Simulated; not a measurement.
In3P2N (ordering on zincblende) by several functionals

All numbers come from a plane-wave code. These are computed values for a spin-unpolarised cell that may be hypothetical; none is a measurement.

Structure: an ordered 6-atom cell of In3P2N on the zincblende lattice (Imm2), at its r2SCAN minimum. It is orthorhombic, Imm2 (No. 44); conventional cell a = 3.954 Å, b = 11.955 Å, c = 5.557 Å, 21.89 Å³ an atom. N has 4 In at 2.17–2.27 Å; In has 2 N at 2.27 Å and 2 P at 2.55 Å; P has 4 In at 2.52–2.56 Å; In has 1 N at 2.17 Å and 3 P at 2.52–2.56 Å.

```xyz
6
Lattice="-1.9770 5.9774 2.7785 1.9770 -5.9774 2.7785 1.9770 5.9774 -2.7785" Properties=species:S:1:pos:R:3 pbc="T T T"
N     0.0000    0.0000    0.0146
In    1.9770    0.0000    1.1245
P     0.0000    4.0209   -0.0214
In    1.9770    4.2039    1.5358
P     0.0000    7.9340   -0.0214
In    0.0000    1.7735    4.3143
```

Relaxed lattice by functional, symmetry kept:
```
functional  k mesh  a (Å)   b (Å)  c (Å)  volume (Å³/atom)
       PBE   8×8×8  3.991  12.056  5.616             22.51
    r2SCAN   8×8×8  3.954  11.955  5.557             21.89
```

Band edges at fixed r2SCAN geometry:

| level | k mesh | gap (eV) | kind | edges | least direct gap (eV) | rough cost |
| --- | --- | --- | --- | --- | --- | --- |
| PBE | 8×8×8 | none (overlap 0.02) | – | – | – | 100 core-seconds |
| r2SCAN | 8×8×8 | 0 | – | – | – | 2.1 core-minutes |
| HSE06 | 4×4×4 | 0.24 | direct | Γ | 0.24 | 19 core-minutes |

All runs use a smearing of 0.02 eV.
Wave cutoffs: 420 eV, 500 eV (r2SCAN).
Points off the special ones are mesh points or PBE's searched band edges, reused at the other levels.
Costs come from shared machines and give only the order; PBE's includes the band path. The runs had 4 threads of AMD EPYC (Zen 3), on a shared host.

HSE06 gives a direct gap of 0.24 eV at Γ.

The levels disagree on the kind of gap: direct with HSE06; zero gap with r2SCAN; no gap with PBE.

No spin-orbit coupling is included; it can move band edges with weight on the heavy atoms by tenths of an eV.

Gaps or overlaps of about a tenth of an eV are at the limit of these meshes: between the points read a gap can be smaller or closed.
